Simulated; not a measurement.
Relaxed bulk LaBi, space group Fm-3m (No. 225):

```cif
data_structure
_symmetry_space_group_name_H-M 'Fm-3m'
_symmetry_Int_Tables_number 225
_cell_length_a 6.6607
_cell_length_b 6.6607
_cell_length_c 6.6607
_cell_angle_alpha 90.000
_cell_angle_beta 90.000
_cell_angle_gamma 90.000
_cell_volume 295.50
loop_
_atom_site_label
_atom_site_type_symbol
_atom_site_symmetry_multiplicity
_atom_site_Wyckoff_symbol
_atom_site_fract_x
_atom_site_fract_y
_atom_site_fract_z
_atom_site_occupancy
La1 La 4 b 0.50000 0.00000 0.00000 1
Bi1 Bi 4 a 0.00000 0.00000 0.00000 1
```

Miller indices refer to the conventional cell of Fm-3m (No. 225), a = 6.661 Å, b = 6.661 Å, c = 6.661 Å, α = 90.00°, β = 90.00°, γ = 90.00°.

The (111) slab of 7 planes, 11.5 Å thick with 15 Å of vacuum as cut; outer planes La (top) and La (bottom).

Level of theory: DFT PBE, scalar-relativistic, plane waves, PAW. Plane waves to 420 eV, a k mesh through Γ of 9×9×1 on the computed 7-atom cell and Gaussian smearing (0.10 eV); no spin polarisation. The cell repeats along c with a dipole correction in the vacuum.

The slab isn't stoichiometric (La4Bi3), so its surface energy depends on the chemical potentials; it is given with the excess atoms taken from the elements' standard states. The work function is left out: read from the slab's Fermi level and from the bulk's it differs by over 0.3 eV, so the slab is too thin for it. The slab's inner planes relax by over 3 % too, so it holds no bulk-like region.

With the atoms at the bulk's places:

```json
{"Surface energy in the limit rich in the excess atoms' elements": "0.96 J/m²"}
```

Question: What changes when all atoms relax?

Answer: The energy falls by 0.055 J/m² a face, and the largest move is 0.24 Å.

```yaml
Surface_energy_in_the_limit_rich_in_the_excess_atoms'_elements: 0.90 J/m²
```

```json
{"plane (bottom to top)": "1", "atoms": "La", "spacing to next, bulk (Å)": "1.923", "relaxed (Å)": "1.700", "change (%)": "-11.6"}
{"plane (bottom to top)": "2", "atoms": "Bi", "spacing to next, bulk (Å)": "1.923", "relaxed (Å)": "1.986", "change (%)": "+3.3"}
{"plane (bottom to top)": "3", "atoms": "La", "spacing to next, bulk (Å)": "1.923", "relaxed (Å)": "1.846", "change (%)": "-4.0"}
{"plane (bottom to top)": "4", "atoms": "Bi", "spacing to next, bulk (Å)": "1.923", "relaxed (Å)": "1.846", "change (%)": "-4.0"}
{"plane (bottom to top)": "5", "atoms": "La", "spacing to next, bulk (Å)": "1.923", "relaxed (Å)": "1.986", "change (%)": "+3.3"}
{"plane (bottom to top)": "6", "atoms": "Bi", "spacing to next, bulk (Å)": "1.923", "relaxed (Å)": "1.700", "change (%)": "-11.6"}
{"plane (bottom to top)": "7", "atoms": "La", "spacing to next, bulk (Å)": "", "relaxed (Å)": "", "change (%)": ""}
```

With no bulk-like middle, the error of these values can't be bounded. Other terminations of this plane can be more stable.

Spin-orbit coupling is left out, which matters for the bands of heavy elements. The electron density reaches far into the vacuum, where a semilocal potential decays too fast, so work functions are less certain.

The top two spacings change in opposite senses (-11.6 and +3.3 %).

Wall times, where recorded: PBE cell relaxation (2 atoms), 17 s; PBE single point (2 runs, 2 to 7 atoms), 1.6 to 33 s each; PBE relaxation (7 atoms), 2.6 min. They ran on 2 threads of Arm Neoverse V1. Launch command: `dft run input.yaml --threads 2 --pin off --max-ram 5632MiB --backend cpu --events-out ev --progress --plain --runs-dir out`. This isn't a like-for-like benchmark. The hosts were shared with other jobs. The program was a development build.
